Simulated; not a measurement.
Ta₃BN₃: a bulk modulus from differences

The structure comes from a generated guess, relaxed at this level; another structure or a mixture of phases may lie lower.

The calculation used DFT PBE, scalar-relativistic, plane waves, PAW. Plane waves to 420 eV, an 8×8×8 mesh through Γ for the 7-atom cell and 0.10 eV Gaussian smearing; no spin polarisation.

```
CELL_PARAMETERS angstrom
4.35232 0.00000 0.00000
0.00000 4.35232 0.00000
0.00000 0.00000 4.35232
ATOMIC_POSITIONS crystal
Ta 0.50000 0.00000 0.00000
Ta 0.00000 0.50000 0.00000
Ta 0.00000 0.00000 0.50000
B 0.00000 0.00000 0.00000
N 0.00000 0.50000 0.50000
N 0.50000 0.00000 0.50000
N 0.50000 0.50000 0.00000
```

The cell was set to several volumes, with shape and atoms relaxed at each where symmetry leaves them free. Pressure is positive in compression, and energies count from the lowest row. No row has a gap on its mesh.

```csv
row,V (Å³/atom),P (GPa),ΔE (meV/atom)
1,10.365,47.76,188.4
2,10.718,?,?
3,11.071,20.12,42.0
4,11.425,9.26,9.9
5,11.778,-0.01,0.0
6,12.131,-7.92,9.0
7,12.485,-14.68,34.2
8,12.956,-22.17,88.8
```

**Question.** Find B = −V·ΔP/ΔV from rows 4 and 6 and from rows 1 and 3, and from the two its slope B′ and its value B0 at zero pressure.

**Answer.** Rows 4 and 6 give −(11.425 + 12.131)/2 × (-7.92 − (9.26))/(12.131 − 11.425) = 286.6 GPa at a mean pressure of 0.67 GPa. Rows 1 and 3 give −(10.365 + 11.071)/2 × (20.12 − (47.76))/(11.071 − 10.365) = 419.6 GPa at a mean pressure of 33.94 GPa. So B′ = (419.6 − 286.6)/(33.94 − (0.67)) = 4.00 and B0 = 286.6 − 4.00 × (0.67) = 283.9 GPa. A third-order Birch–Murnaghan fit to all the energies gives B0 = 285.1 GPa and B′ = 4.2.

**Question.** Estimate the pressure and energy of row 2.

**Answer.** From row 5, V0 = 11.778 × (1 + (-0.01)/283.9) = 11.778 Å³/atom. Murnaghan's form P = (B0/B′)·[(V0/V)^B′ − 1] gives (283.9/4.00) × [(11.778/10.718)^4.00 − 1] = 32.52 GPa; the computed pressure is 32.84 GPa, so the estimate is off by -0.32 GPa. The work of compression from row 3, with the mean of the two pressures, gives ΔE = 42.0 + (32.52 + 20.12)/2 × (11.071 − 10.718)/160.2 × 1000 = 100.0 meV/atom (1 eV/Å³ = 160.2 GPa); the computed value is 100.0 meV/atom.

Spin–orbit coupling, which can matter for Ta, is left out. All volumes keep the k mesh of the relaxed cell. A later test with randomly moved atoms came back to the same energy, though modes that don't fit the test's cell weren't probed.

Wall-clock times with 7 atoms in the input, where recorded: PBE single point (7 runs), 4.7 to 7.3 s each; PBE cell relaxation (2 runs), 8 to 22 s each. They ran on one thread of Arm Neoverse V1. Launch command: `dft run input.yaml --threads 1 --pin off --max-ram 2560MiB --backend cpu --events-out ev --progress --plain --runs-dir out`. Each time covers all that its run computed. The hosts were shared, and the program was a development build.
